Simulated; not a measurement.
All numbers below come from DFT PBE, scalar-relativistic, plane waves, PAW. All cells share a 420 eV cutoff and Γ-centred k meshes spaced at most about 0.3 Å⁻¹ (about 0.25 or finer for metals, 2π included). No spin polarisation.

These are static total energies at zero pressure.

Two relaxed structures of Ge2SbO4:

A. Space group C2/m (No. 12), monoclinic, a = 14.326 Å, b = 3.245 Å, c = 4.888 Å, β = 102.7°. Ge has 3 O at 1.91–2.01 Å; Sb has 6 O at 2.18–2.19 Å; O on its first site is surrounded by 1 Ge at 1.91 Å and 2 Sb at 2.18 Å; O on its second site is surrounded by 2 Ge at 2.01 Å and 1 Sb at 2.19 Å.

B. Space group P-3m1 (No. 164), trigonal, a = 2.955 Å, c = 16.245 Å. Ge is surrounded by 6 O at 1.96 Å; Sb has 6 Sb at 2.95 Å; O on its first site has 3 Ge at 1.96 Å; O on its second site is surrounded by 3 Ge at 1.96 Å.

**Question.** Which is lower in energy, and by how much?

**Answer.** B is lower, by 54 meV/atom. A has space group C2/m (No. 12), 15.8 Å³/atom and no gap on its mesh; B has space group P-3m1 (No. 164), 17.5 Å³/atom and no gap. Counting O atoms around Ge and Sb (those within 1.25 times the shortest such distance or 1.15 times the sum of covalent radii, 1.27 where that leaves under three; a plus sign parts nearer from farther groups; the shortest distance is added where it exceeds 1.18 times the sum of covalent radii), A has Ge 3, Sb 6 and B has Ge 6, Sb 6+6 from 4.6 Å. B holds Sb–Sb nets (shortest 2.95 Å); in A the shortest Sb–Sb distance is 3.25 Å, near bonding range too. Both come from invented guesses.

No dispersion correction is applied, so the spacing and binding between layers, chains or molecules are poorly described (C2/m, P-3m1), and this can change margins and order among such cells. Spin–orbit coupling, which can matter for Sb, is left out. In C2/m, P-3m1 an odd number of electrons in the primitive cell allows no gap without spin; a larger cell or a magnetic state could open one. A magnetic state wasn't ruled out in cells without spin, among them C2/m, P-3m1. Cells relaxed within their symmetry can be saddle points.
